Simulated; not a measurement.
# LiZr3N2: competing structures

Computed with an electronic-structure code, DFT PBE, scalar-relativistic, plane waves, PAW. Settings: cutoff 420 eV, Γ-centred meshes spaced at most about 0.3 Å⁻¹, and about 0.25 Å⁻¹ or finer for metals (2π included), Gaussian smearing. Spin is collinear in cells that carry moments; the others ran without spin or lost their moments.

The zero of energy is the elements' standard structures at the same level (N₂ as a molecule); no fitted shifts are applied.

Temperature and zero-point effects are left out. The comparison covers the computed candidates alone. The magnetic state reached may not be the lowest.

Invented guesses were relaxed alike, and ends that match in structure, energy and magnetic state were merged. ΔE counts from the first row. Coordination counts N atoms around Li and Zr (those within 1.25 times the shortest such distance or 1.15 times the sum of covalent radii, 1.27 where that leaves under three; a plus sign parts nearer from farther groups; the shortest distance is added where it exceeds 1.18 times the sum of covalent radii; a slash parts the counts of unlike sites). The ends were matched against large subsets of the Crystallography Open Database and the Materials Project, so a missing match doesn't prove that a structure is unreported.

```tsv
#	reached from	type and space group	atoms	Å³/atom	coordination	ΔE (meV/atom)	gap on mesh (eV)	moments	in databases
1	TmCo3B2 type (P6/mmm)	P6/mmm (No. 191)	6	15.9	Li 6 from 3.4 Å, Zr 4	0	0.00	none	no match
2	CeAl2Cu3 type (Cmmm)	Cmmm (No. 65)	6	17.8	Li 8 from 3.6 Å, Zr 4/4 from 3.2 Å	253	0.00	none	no match
3	Mg3HgAu2 type (P4/mmm)	P4/mmm (No. 123)	6	13.5	Li 2 from 2.7 Å, Zr 4/8	485	0.00	none	no match
4	Pr2GeRh3 type (R-3m)	R-3m (No. 166)	6	23.3	Li 2, Zr 2	789	0.00	none	no match
5	random cell	P6/mmm (No. 191)	6	19.7	Li 2, Zr 4	1379	0.00	none	no match
6	random cell	P4/mmm (No. 123)	6	18.8	Li 2+8+8 from 4.7 Å, Zr 1+4/2+8+8 from 4.7 Å	2061	0.00	parallel, 0.4 μB	no match
```

The lowest: Space group P6/mmm (No. 191), hexagonal, a = 5.973 Å, c = 3.084 Å. Around Li lie 2 Li at 3.08 Å, 12 Zr at 3.36 Å and 6 N at 3.45 Å; Zr is surrounded by 4 N at 2.31 Å, 6 Zr at 2.99–3.08 Å and 4 Li at 3.36 Å; N is surrounded by 6 Zr at 2.31 Å, 2 N at 3.08 Å, 3 N at 3.45 Å and 3 Li at 3.45 Å. Its energy over the elements is −0.77 eV/atom. Whether it is stable depends on the other phases of the system, which aren't compared here. An observed structure of this formula, if there is one, may be missing.

```
CELL_PARAMETERS angstrom
5.97251 0.00000 0.00000
-2.98625 5.17234 0.00000
0.00000 0.00000 3.08364
ATOMIC_POSITIONS crystal
Li 0.00000 0.00000 0.00000
Zr 0.50000 0.00000 0.50000
Zr 0.50000 0.50000 0.50000
Zr 0.00000 0.50000 0.50000
N 0.33333 0.66667 0.00000
N 0.66667 0.33333 0.00000
```

The second: Space group Cmmm (No. 65), orthorhombic, a = 6.079 Å, b = 11.205 Å, c = 3.129 Å. Li has 2 Zr at 2.71 Å, 2 Li at 3.13 Å, 4 Zr at 3.42 Å and 8 N at 3.55 Å; around Zr on a site of symmetry m2m lie 4 N at 2.18 Å, 1 Li at 2.71 Å and 6 Zr at 3.04–3.29 Å; Zr on a site of symmetry mmm is surrounded by 6 Zr at 3.13–3.29 Å, 4 N at 3.19 Å and 4 Li at 3.42 Å; N has 4 Zr at 2.18 Å, 4 N at 3.04–3.13 Å, 2 Zr at 3.19 Å and 4 Li at 3.55 Å. Counting N atoms around Li and Zr, the first has Li 6 from 3.4 Å, Zr 4 and the second has Li 8 from 3.6 Å, Zr 4/4 from 3.2 Å. Cells relaxed within their symmetry can be saddle points.

```xyz
6
Lattice="3.0395 -5.6023 0.0000 3.0395 5.6023 0.0000 0.0000 0.0000 3.1287" Properties=species:S:1:pos:R:3 pbc="T T T"
Li    3.0395    0.0000    0.0000
Zr    3.0395    2.7126    0.0000
Zr    3.0395   -2.7126    0.0000
Zr    0.0000    0.0000    1.5644
N     1.5198    2.8012    1.5644
N     1.5198   -2.8012    1.5644
```

Some types were kept out of the candidates beforehand, so the set may lack a known form.
